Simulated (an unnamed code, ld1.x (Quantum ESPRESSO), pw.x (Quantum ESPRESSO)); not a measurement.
**Si: does the TM potential hold in the solid?**

Si (Z = 14), norm-conserving Troullier–Martins (Kleinman–Bylander form), made with ld1.x (Quantum ESPRESSO) 7.5 (PBEsol, scalar-relativistic). Core [Ne], reference 3s2 3p2. Waves: 3s (bound): rc 1.45 bohr; 3p (bound): rc 2.35 bohr; 3d channel at 0.25 Ry: rc 2.10 bohr. Local part: all-electron potential smoothed inside 1.65 bohr (lloc = -1). Core correction: a·sin(br)/r model core, default radius (core density twice the valence density).

Crystal test: bcc Si in pw.x 7.5, no spin, 15³ k-points, Fermi–Dirac smearing 0.01 Ry, cutoffs 75/300 Ry. The reference is all-electron LAPW (unnamed code) with the same functional, mesh and smearing; V0 and B0 come from Birch–Murnaghan fits to the pressures at five volumes. Errors are pseudo minus all-electron; Δ is the rms difference of the E(V) curves that follow from these fits, minima aligned, over ±6 % about the mean V0. Mesh and smearing are coarse, so the numbers serve the comparison and aren't converged zero-temperature values; the lattice is a test structure that the element need not adopt.

```csv
V (Å³/atom),P all-electron (GPa),P pseudo (GPa)
13.541,5.98,4.87
13.898,2.87,1.84
14.254,0.14,-0.82
14.610,-2.26,-3.14
14.967,-4.35,-5.17
```

All-electron: a0 = 3.056 Å (V0 = 14.27 Å³/atom), B0 = 101.5 GPa.

Pseudopotential: mean pressure error (GPa): -0.96; a0 (Å): 3.047; a0 error (%): -0.31; B0 error (%): +1.2; Δ (meV/atom): 3.0.

Task: At the middle volume, how do free energy and pressure move when the wave cutoff is lowered (ecutrho kept at four times it)?

Result:

| cutoff (Ry) | shift of F (meV/atom) | shift of P (GPa) |
| --- | --- | --- |
| 34 | +40.0 | -1.43 |
| 45 | +16.8 | +0.03 |
| 60 | +9.7 | -0.11 |

Input at the middle volume:

```
&control
  calculation='scf', prefix='x', pseudo_dir='./', outdir='./tmp', tstress=.true., disk_io='none'
/
&system
  ibrav=0, nat=1, ntyp=1, ecutwfc=75, ecutrho=300, nbnd=9,
  occupations='smearing', smearing='fd', degauss=0.01
/
&electrons
  conv_thr=1e-09, mixing_beta=0.4, electron_maxstep=70
/
ATOMIC_SPECIES
Si 1.0 Si.UPF
CELL_PARAMETERS angstrom
  -1.52742158 1.52742158 1.52742158
  1.52742158 -1.52742158 1.52742158
  1.52742158 1.52742158 -1.52742158
ATOMIC_POSITIONS crystal
Si 0.0000 0.0000 0.0000
K_POINTS automatic
15 15 15 0 0 0
```

```bash
pw.x < Si.scf.in > Si.scf.out
```

Lines of the output:

```
Message from routine setup:
     using ibrav=0 with symmetry is DISCOURAGED, use correct ibrav instead
     lattice parameter (alat)  =       4.9994  a.u.
     unit-cell volume          =      96.1908 (a.u.)^3
     number of electrons       =         4.00
     number of Kohn-Sham states=            9
     kinetic-energy cutoff     =      75.0000  Ry
     charge density cutoff     =     300.0000  Ry
     scf convergence threshold =      1.0E-09
     Exchange-correlation= PBESOL
     number of k points=   120  Fermi-Dirac smearing, width (Ry)=  0.0100
     iteration #  1     ecut=    75.00 Ry     beta= 0.40
     total energy              =      -9.62355762 Ry
     estimated scf accuracy    <       0.00403557 Ry
     iteration #  2     ecut=    75.00 Ry     beta= 0.40
     total energy              =      -9.62305516 Ry
     estimated scf accuracy    <       0.00115789 Ry
     iteration #  3     ecut=    75.00 Ry     beta= 0.40
     total energy              =      -9.62313846 Ry
     estimated scf accuracy    <       0.00000564 Ry
     iteration #  4     ecut=    75.00 Ry     beta= 0.40
     total energy              =      -9.62314027 Ry
     estimated scf accuracy    <       0.00000002 Ry
     iteration #  5     ecut=    75.00 Ry     beta= 0.40
     total energy              =      -9.62314028 Ry
     estimated scf accuracy    <          2.8E-09 Ry
     iteration #  6     ecut=    75.00 Ry     beta= 0.40
     the Fermi energy is    10.7222 ev
!    total energy              =      -9.62314028 Ry
     estimated scf accuracy    <          1.4E-11 Ry
     smearing contrib. (-TS)   =      -0.00183673 Ry
     The total energy is F=E-TS. E is the sum of the following terms:
     one-electron contribution =       4.80566773 Ry
     hartree contribution      =       0.02614001 Ry
     xc contribution           =      -4.36657365 Ry
     ewald contribution        =     -10.08653764 Ry
     convergence has been achieved in   6 iterations
          total   stress  (Ry/bohr**3)                   (kbar)     P=       -8.15
     Message from routine punch:
     Nothing written, as per user request (disk_io='none')
```

The run at the middle volume (120 k-points, 6 iterations) took about 20 s on one core of a shared host (Neoverse-N1, 64 threads, 498 GiB, load 33).
